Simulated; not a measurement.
# Cr, diamond: geometry optimisation

Level of theory: DFT, LDA (PW92), plane waves (420 eV) with PAW, scalar-relativistic. The PAW files were generated under PBE, with cores re-solved for the functional.

k-point mesh 11×11×11, Fermi-Dirac smearing 0.05 eV, starting moments 1.50, -1.50 μB. Cell and atoms relax.

Starting structure:

```
Cr
1.0
     0.00000    2.52977    2.52977
     2.52977    0.00000    2.52977
     2.52977    2.52977    0.00000
Cr
2
Direct
  0.12500 0.12500 0.12500
  0.87500 0.87500 0.87500
```

**Question.** The pressure at the start is -2.2 GPa. By how much does the volume change?

**Answer.** From 16.19 to 15.73 Å³ per atom, -2.9 %. The final cell has a = 5.011 Å.

**Question.** How much energy does the relaxation gain?

**Answer.** 3.3 meV per atom.

**Question.** Which magnetic state does it end in?

**Answer.** antiferromagnetic, largest moment 1.45 μB in the atomic sphere; moments 1.45, -1.45 μB.

Run time: the run behind this (2 atoms in its input) took 19 s of wall time on 2 threads of Arm Neoverse V1. The host was shared, and the program was a development build.
